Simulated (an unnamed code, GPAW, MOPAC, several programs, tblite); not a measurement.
**Many methods on one cell: TiSeTe (Janus 2H monolayer)**

TiSeTe (Janus 2H monolayer), relaxed with r2SCAN in the unnamed code, was computed with several methods. In-plane lattice: a = 3.632 Å, b = 3.632 Å, γ = 120.0°; thickness between the outer nuclei 3.34 Å. Around Ti lie 3 Se at 2.56 Å and 3 Te at 2.82 Å; around Se lie 3 Ti at 2.56 Å; around Te lie 3 Ti at 2.82 Å. (Calculated; spin-unpolarised; the phase may be known or hypothetical.)

```yaml
crystal:
  lattice:
    - [3.63204, 0.00000, 0.00000]
    - [-1.81602, 3.14544, 0.00000]
    - [0.00000, 0.00000, 31.28143]
  atoms:
    - { symbol: Ti, position: [0.33333, 0.66667, 0.29219] }
    - { symbol: Se, position: [0.66667, 0.33333, 0.33889] }
    - { symbol: Te, position: [0.66667, 0.33333, 0.23205] }
```
Periodic in the plane only; c spans the vacuum.

Gaps and times are for a single point on this cell. Times are rough, from shared hosts (Arm Neoverse V1), and each method has its own mesh and cell size. PM7 (MOPAC) and PM6 (MOPAC): levels, charges or heat of formation failed a check of plausibility, so no values are given. PM6 (MOPAC), PM7 (MOPAC), GFN1-xTB (tblite), GFN2-xTB (tblite) treat a cluster of cells at its zone centre, which samples few k points: where these miss a band edge, the gap comes out too large for that reason alone. Gaps from k meshes are read at a limited set of points (mesh, symmetry points, PBE's band edges), so each method's own least gap may be somewhat smaller. xTB and the PM methods were fitted mostly to molecules, and can miss a solid's gap by electronvolts. Minimal bases can be far off for gaps. GLLB-SC's gap includes the derivative discontinuity. d marks a direct gap, i an indirect one (no mark: not told apart), a dash a value that wasn't computed or didn't pass its checks.

```csv
method,kind,gap (eV),atoms computed,processor time
GFN1-xTB (tblite),tight binding,0.28,27,
GFN2-xTB (tblite),tight binding,0.10,27,
PM7 (MOPAC),semi-empirical,–,27,
light PBE (260 eV and a coarse mesh),light plane-wave,0.24 i,3,5.8 s
PBE/single zeta (GPAW),small basis,0.47 i,3,
PBE,semilocal,0.24 i,3,25 s
PM6 (MOPAC),semi-empirical,–,27,
r2SCAN,semilocal,0.49 i,3,59 s
GLLB-SC (GPAW),model potential,0.62,3,
```

Against r2SCAN (0.49 eV) and with closed or daggered gaps left aside, the nearest gap at the points sampled is that of PBE/single zeta (GPAW) (-0.02 eV) and the farthest that of GFN2-xTB (tblite) (-0.39 eV). r2SCAN is only a yardstick of convenience: semilocal gaps usually lie below measured ones, which GLLB-SC and hybrids aim to mend.

Spin-orbit coupling is left out, which matters wherever the heavy atoms make up the band edges.
